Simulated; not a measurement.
**Calculated electric field gradients for Ta₂C under strain**

The cell is an entry of the Crystallography Open Database (COD), relaxed with PBE at fixed cell and then changed (z stretched by 3 %, ions relaxed).

```
CELL_PARAMETERS angstrom
3.10590 0.00000 0.00000
-1.55295 2.68979 0.00000
0.00000 0.00000 5.09479
ATOMIC_POSITIONS crystal
Ta 0.33333 0.66667 0.25112
Ta 0.66667 0.33333 0.74888
C 0.00000 0.00000 0.00000
```

Atoms are numbered from 1 in the order listed; like atoms form one site, named after its first atom.

Computed with an electronic-structure code: DFT, PBE, plane waves and PAW, scalar-relativistic, 420 eV cutoff, Γ-centred 17×17×10 k-points, Fermi–Dirac smearing 0.05 eV.

V_zz is the principal component of the electric field gradient with the largest magnitude, η = (V_xx − V_yy)/V_zz and C_Q = eQV_zz/h. Directions are in the Cartesian axes of the cell vectors above, for the atom listed; none is given where the gradient is under 0.02 or η is above 0.95.

Problem. What field gradients does the calculation give at each kind of site?

Solution. 

```csv
site,first atom,first shell,V_zz (10²¹ V/m²),η,"direction of V_zz (x, y, z)"
Ta,1,3 C at 2.20 Å,-4.39,0.00,0.00 0.00 1.00
C,3,6 Ta at 2.20 Å,0.15,0.00,0.00 0.00 1.00
```

An axis of threefold or higher order runs through Ta and C, so V_zz lies along it and η is zero.

With no gap above 0.1 eV, as in a metal, the gradients converge slowly in k; expect changes of a tenth or more on a denser mesh. Without spin–orbit coupling the gradients at and beside Ta can be off by some per cent, at some sites by more. With these PAW files V_zz is typically within 2 to 3 % of all-electron values, but misses above 10 % occur on Ta.

The relaxation (3 steps) took 40 s of wall time (39 s of CPU time) and 0.62 GiB at its peak, on 1 thread of Intel Xeon Platinum 8259CL CPU @ 2.50GHz (Skylake/Cascade Lake) (x86_64; 16 cores open to the job, memory cap 3.0 GiB, no GPU), a shared host with a load of 0.7 a core.
